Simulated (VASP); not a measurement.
Crystal: SbAs.

```
CELL_PARAMETERS angstrom
0.00000 3.23578 3.23578
3.23578 0.00000 3.23578
3.23578 3.23578 0.00000
ATOMIC_POSITIONS crystal
Sb 0.75000 0.75000 0.75000
As 0.00000 0.00000 0.00000
```

The cell was built by a generator and needn't be a form met in nature.

* Program: VASP 6.6.1
* Task: relaxation of cell and atoms
* Functional: HSE03
* Dispersion: TS-HI
* Potentials or basis: VASP PAW PBE potentials, release 64 (Sb, As)
* Cutoff: 600 eV
* k mesh: 4 × 4 × 4
* Occupations: fermi-dirac, width 0.1 eV
* Spin: no spin polarisation

At the start: pressure -2.5 GPa; volume 33.88 Å³/atom.

Where does the relaxation end?

Over 4 steps the energy falls by 13.2 meV/atom and the volume is 31.68 Å³/atom (-6.5 %); space group F-43m (No. 216, to 0.05 Å).

Step by step:
| step | energy change (eV) | largest force (eV/Å) | pressure (GPa) | volume (Å³) |
| --- | --- | --- | --- | --- |
| 1 | 0.0000 | 0.0000 | -2.48 | 67.76 |
| 2 | -0.0245 | 0.0000 | 0.39 | 62.74 |
| 3 | -0.0269 | 0.0000 | -0.36 | 63.94 |
| 4 | -0.0265 | 0.0000 | -0.01 | 63.35 |

Final structure:
```yaml
crystal:
  lattice:
    - [0.00000, 3.16404, 3.16404]
    - [3.16404, 0.00000, 3.16404]
    - [3.16404, 3.16404, 0.00000]
  atoms:
    - { symbol: Sb, position: [0.75000, 0.75000, 0.75000] }
    - { symbol: As, position: [0.00000, 0.00000, 0.00000] }
```

Caveat: the k mesh is coarse (spacing up to 0.42 Å⁻¹), so the values aren't converged, least of all with exact exchange; the PAW data sets were made with another functional, which shifts forces and pressure a little; pairwise dispersion overbinds metals, which lowers pressure and volume.

The VASP run behind this (2 atoms in its input) needed 9.9 min (wall time) on one MPI rank of Intel Xeon 6975P-C (Granite Rapids). Launch command: `mpirun -np 1 vasp_std > vasp.out`. The host was shared with other jobs.
